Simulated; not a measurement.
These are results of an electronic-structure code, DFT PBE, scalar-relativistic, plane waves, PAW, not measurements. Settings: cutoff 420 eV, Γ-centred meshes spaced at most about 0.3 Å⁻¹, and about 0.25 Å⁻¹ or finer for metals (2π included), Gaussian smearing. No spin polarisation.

All energies are static (0 K, no zero-point motion).

Two forms of Mg₂NiS₃ were relaxed alike.

A.

Space group C2/c (No. 15). a = 15.135 Å, b = 3.735 Å, c = 7.354 Å, α = 90.00°, β = 104.08°, γ = 90.00°
```json
{"atom": "Mg", "site": "8f", "symmetry": "1", "x": "0.3374", "y": "0.0076", "z": "0.6690"}
{"atom": "Ni", "site": "4a", "symmetry": "-1", "x": "0.0000", "y": "0.0000", "z": "0.5000"}
{"atom": "S", "site": "8f", "symmetry": "1", "x": "0.1573", "y": "0.0017", "z": "0.5784"}
{"atom": "S", "site": "4e", "symmetry": "2", "x": "0.0000", "y": "0.3555", "z": "0.7500"}
```

B.

Space group I4/mmm (No. 139). a = 3.618 Å, b = 3.618 Å, c = 14.958 Å, α = 90.00°, β = 90.00°, γ = 90.00°
| atom | site | symmetry | x | y | z |
| --- | --- | --- | --- | --- | --- |
| Mg | 4e | 4mm | 0.5000 | 0.5000 | 0.3353 |
| Ni | 2b | 4/mmm | 0.5000 | 0.5000 | 0.0000 |
| S | 2a | 4/mmm | 0.0000 | 0.0000 | 0.0000 |
| S | 4e | 4mm | 0.5000 | 0.5000 | 0.1576 |

Task: Which would you expect to be lower, and how large is the difference?

Result: A is lower, by 23 meV/atom. A has Mg and Ni ordered on rock salt sites, space group C2/c (No. 15), 16.8 Å³/atom and a gap of 0.10 eV on its mesh; B has Mg and Ni ordered on rock salt sites, space group I4/mmm (No. 139), 16.3 Å³/atom and no gap. Counting S atoms around Mg and Ni (those within 1.25 times the shortest such distance or 1.15 times the sum of covalent radii), A has Mg 6, Ni 4 and B has Mg 6, Ni 6. In A, Mg has 6 S at 2.45–2.65 Å; Ni is surrounded by 4 S at 2.27–2.31 Å; around S on a site of symmetry 1 lie 1 Ni at 2.31 Å and 5 Mg at 2.60–2.65 Å; 1 more site not described. In B, Mg has 6 S at 2.46–2.66 Å; Ni is surrounded by 2 S at 2.36 Å and 4 S at 2.56 Å; S on a site of symmetry 4/mmm is surrounded by 2 Mg at 2.46 Å and 4 Ni at 2.56 Å; 1 more site not described. Origin: A, invented, then shaken at random and relaxed again; B, invented. Shaken at random and relaxed again, B falls into A, 23 meV/atom lower, so it is a saddle point or a shallow minimum.

For metals, differences of a few meV/atom aren't resolved. Kohn–Sham gaps at this level usually fall short of measured ones. No Hubbard U is applied to the 3d shell of Ni. Cells without such a test can be saddle points.
